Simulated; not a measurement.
# TiS2: the cell at several levels of theory, part 3 of 3

The system is TiS2 as a 1T monolayer, a generated structure that needn't be the ground state.

Plane waves.

## Step 6: Relaxation with HSE06

It starts from the cell of step 3.

The input, input.yaml:

```yaml
crystal:
  lattice:
    - [3.4254994313, 0.0, 0.0]
    - [-1.7127497157, 2.9665695281, 0.0]
    - [0.0, 0.0, 30.1131831856]
  atoms:
    - { symbol: Ti, position: [0.0, 0.0, 0.2988724222] }
    - { symbol: S, position: [0.3333333333, 0.6666666667, 0.3454003526] }
    - { symbol: S, position: [0.6666666667, 0.3333333333, 0.2523444918] }
  periodic: [true, true, false]
kpoints:
  mp_grid: { grid: [6, 6, 1] }
hamiltonian:
  xc: hse06
scf:
  occupations: { method: fermi_dirac, width: 0.02 }
relax:
  f_tol: 0.005
  cell: {}
```

Output, cut to the lines that bear on the results:

```text
[...]
Pseudopotentials: kind: paw
Pseudopotential: Ti, paw, valence charge 12, recommended cutoff 420 eV (normal), Ti.paw
Pseudopotential: S, paw, valence charge 6, recommended cutoff 420 eV (normal), S.paw
Functional definition: HSE06
[...]
Crystal: 3 atoms, lattice volume = 306.010 Å³
Basis set: ecut = 420 eV, 5969 PW (Γ), exchange–correlation on 48×48×432 points (8 copies of the dense FFT grid, shifted against one another)
[...]
  cell:  # Å, volume = 304.4592 Å³
    - [3.4168107274897737, 2.8794370092022735e-11, -1.966728995113655e-83]
    - [-1.7084053637698235, 2.959044889914936, 6.564777924734207e-83]
    - [-1.7289295092948367e-82, 5.665605453475335e-82, 30.1131831856]
  atoms:
    - { symbol: Ti, position: [3.872992573338748e-34, 1.1631699344609177e-34, 0.2988724222] }
    - { symbol: S, position: [0.3333333333333333, 0.6666666666666666, 0.34513748879182043] }
    - { symbol: S, position: [0.6666666666666666, 0.33333333333333326, 0.25260735560817965] }
```

It took 82 s on 1 × NVIDIA H100 80GB HBM3 with 2 threads of AMD EPYC 7R13 (Zen 3), shared host; peak host memory 3.1 GiB.

The path of the relaxation:

```tsv
step	energy change (meV/atom)	largest force (eV/Å)	area (Å²/atom)
1	0.0	0.1503	3.387
2	-0.7	0.0411	3.379
3	-0.8	0.0020	3.370
4	-0.8	0.0020	3.370
```

The table lists every geometry solved, with passes on a fresh basis, whose energies don't compare exactly with the rows above.

|  | before | after | change |
| --- | --- | --- | --- |
| a (Å) | 3.425 | 3.417 | -0.25 % |
| area (Å²/atom) | 3.387 | 3.370 | -0.51 % |
| shortest distance (Å) | 2.424 | 2.415 | -0.36 % |
| thickness (Å) | 2.802 | 2.786 | -0.016 Å |

## Step 7: Results

This closing draws on all 3 parts.

```
 level  a (Å)  area (Å²/atom)  SCF geometries
   PBE  3.416           3.369               9
r2SCAN  3.425           3.387               4
PBEsol  3.353           3.245               6
   LDA  3.320           3.181               6
 HSE06  3.417           3.370               4
```

In words: The first relaxation changed the area by -22.6 % from the start. LDA gives the smallest cell and r2SCAN the largest; they differ by 6.5 % in area, a mean of 3.2 % in length. LDA's area lies 5.6 % below PBE's. The meshes differ: PBE 12×12×1, r2SCAN 12×12×1, PBEsol 12×12×1, LDA 12×12×1, HSE06 6×6×1.
